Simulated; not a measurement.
Crystal: CuO.

```
CELL_PARAMETERS angstrom
0.00000 2.32725 2.32725
2.32725 0.00000 2.32725
2.32725 2.32725 0.00000
ATOMIC_POSITIONS crystal
Cu 0.00000 0.00000 0.00000
O 0.25000 0.25000 0.25000
```

Measurements of this composition are mostly on another form, of space group No. 15.

* Program: an electronic-structure code
* Task: relaxation of cell and atoms
* Functional: r2SCAN
* Potentials or basis: built-in PAW
* Cutoff: 500 eV (not typed: the program's choice for these potentials)
* k mesh: 10 × 10 × 10
* Occupations: fermi-dirac, width 0.05 eV
* Spin: no spin polarisation
* Hubbard terms: Cu d U = 5.3 eV

At the start: volume 12.60 Å³/atom.

How do energy, volume and symmetry change on relaxing?

It ends after 5 steps and the volume is 11.33 Å³/atom (-10.1 %); space group F-43m (No. 216, to 0.05 Å).

Step by step:
```
step  energy change (eV)  largest force (eV/Å)  volume (Å³)
   1              0.0000                0.0000        25.21
   2             -0.0760                0.0000        23.97
   3             -0.1067                0.0000        22.34
   4             -0.1083                0.0000        22.65
   5             -0.1065                0.0000        22.65
```

Final structure:
```xyz
2
Lattice="0.0000 2.2457 2.2457 2.2457 0.0000 2.2457 2.2457 2.2457 0.0000" Properties=species:S:1:pos:R:3 pbc="T T T"
Cu    0.0000    0.0000    0.0000
O     1.1228    1.1228    1.1228
```

Caveat: the plane-wave basis is chosen anew once the cell has moved, so the energies of steps on either side of that aren't comparable; an odd number of electrons without spin polarisation forces a metal; a magnetic or distorted state may lie lower; the run has no spin polarisation; U without spin polarisation on a metal has little footing; the PAW data sets come from PBE, with cores solved anew for the run's functional, which leaves a small shift of forces and pressure.

The r2SCAN+U cell relaxation behind this (2 atoms in its input) needed 16 s (wall time) on 2 threads of Arm Neoverse V1, with a peak memory of 0.39 GiB. Command: `dft run input.yaml --threads 2 --pin off --max-ram 5632MiB --backend cpu --events-out ev --progress --plain --runs-dir out`. The host was shared, so the time is rough. The program was a development build.
